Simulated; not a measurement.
# MoTe2: a single-point run

Aim: a sound single-point run of MoTe2. The structure is shown as the input types it. The cell is built on a prototype (3R-MoS2 type) and needn't be the phase found in nature.

Method: density functional or hybrid calculation with the settings of its input, plane waves (as first typed).

1 further run of the same task is left out (it didn't finish).

## (1) The structure to begin with

It takes space group R3m (No. 160, trigonal). Conventional cell: a = 3.547 Å, b = 3.547 Å, c = 21.312 Å, α = 90.00°, β = 90.00°, γ = 120.00°. Mo (site symmetry 3m) is surrounded by 6 Te at 2.72 Å. Around Te (site symmetry 3m) lie 3 Mo at 2.72 Å.

Coordinates:

```
CELL_PARAMETERS angstrom
1.77341 1.02388 7.10414
-1.77341 1.02388 7.10414
0.00000 -2.04776 7.10414
ATOMIC_POSITIONS crystal
Mo 0.99996 0.99996 0.99996
Te 0.41742 0.41742 0.41742
Te 0.24928 0.24928 0.24928
```

## (2) The calculation

Input file input.yaml:

```yaml
crystal:
  lattice:
    - [1.7734078943, 1.0238775251, 7.1041366953]
    - [-1.7734078943, 1.0238775251, 7.1041366953]
    - [0.0, -2.0477550503, 7.1041366953]
  atoms:
    - { symbol: Mo, position: [-3.68535e-05, -3.68535e-05, -3.68535e-05] }
    - { symbol: Te, position: [0.4174226663, 0.4174226663, 0.4174226663] }
    - { symbol: Te, position: [0.2492808538, 0.2492808538, 0.2492808538] }
kpoints:
  mp_grid: { grid: [6, 6, 6] }
hamiltonian:
  xc: pbe
scf:
  occupations: { method: fixed }
  n_extra_bands: 4
  mixing: { beta: 1.9 }
  max_iter: 74
output:
  forces: true
  stress: true
  eigenvalues: true
```

Run with:

```
> dft run input.yaml --threads 4 --pin off --max-ram 3686MiB --backend cpu --events-out ev --progress --plain --runs-dir out
```

Q: Will this input give a usable result? If not, why, and what should change?

The run ended at the input check. The line that matters: «invalid value for `scf.mixing.beta`: must be finite and in (0, 1]; got 1.9»

In the input, scf.mixing.beta is 1.9. The number typed is not permitted for that setting.

Fix: delete scf.mixing.beta (the default then holds).
